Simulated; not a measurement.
Level of theory: DFT PBE, scalar-relativistic, plane waves, PAW. Settings: cutoff 420 eV, Γ-centred meshes spaced at most about 0.3 Å⁻¹, and about 0.25 Å⁻¹ or finer for metals (2π included), Gaussian smearing. No spin polarisation.

These are static total energies at zero pressure.

Two relaxed structures of TaGe3W2:

A.

```xyz
12
Lattice="5.4259 0.0000 0.0000 -2.7130 4.6990 0.0000 0.0000 0.0000 7.6811" Properties=species:S:1:pos:R:3 pbc="T T T"
Ta    0.0000    0.0000    3.8405
Ta    0.0000    0.0000    0.0000
Ge    1.8432    0.0000    1.9203
Ge    3.5827    0.0000    5.7608
Ge   -0.9216    1.5962    1.9203
Ge   -1.7914    3.1027    5.7608
Ge    1.7914    3.1027    1.9203
Ge    0.9216    1.5962    5.7608
W     2.7130    1.5663    3.8405
W     0.0000    3.1327    0.0000
W     0.0000    3.1327    3.8405
W     2.7130    1.5663    0.0000
```

B.

```xyz
6
Lattice="3.5343 0.0000 0.0000 0.0000 3.5343 0.0000 0.0000 0.0000 8.0786" Properties=species:S:1:pos:R:3 pbc="T T T"
Ta    0.0000    0.0000    4.7950
Ge    1.7671    0.0000    0.0256
Ge    0.0000    1.7671    0.0256
Ge    1.7671    1.7671    3.2466
W     1.7671    1.7671    6.0370
W     0.0000    0.0000    2.0274
```

Question: Which would you expect to be lower, and how large is the difference?

Answer: A is lower, by 149 meV/atom. A has space group P6_3/mcm (No. 193), 16.3 Å³/atom and no gap on its mesh; B has space group P4mm (No. 99), 16.8 Å³/atom and no gap. Counting Ge atoms around Ta and W (those within 1.25 times the shortest such distance or 1.15 times the sum of covalent radii, 1.27 where that leaves under three; a slash parts the counts of unlike sites), A has Ta 6, W 6 and B has Ta 4, W 5/8. B holds Ge–Ge nets (shortest 2.50 Å); in A the shortest Ge–Ge distance is 3.10 Å. Even the lower one lies +0.12 eV/atom against the reference forms of the elements (uncorrected), so neither is stable at this level. Both come from invented guesses.

These runs have no spin–orbit coupling, which can matter for Ta and W. Cells relaxed within their symmetry can be saddle points.
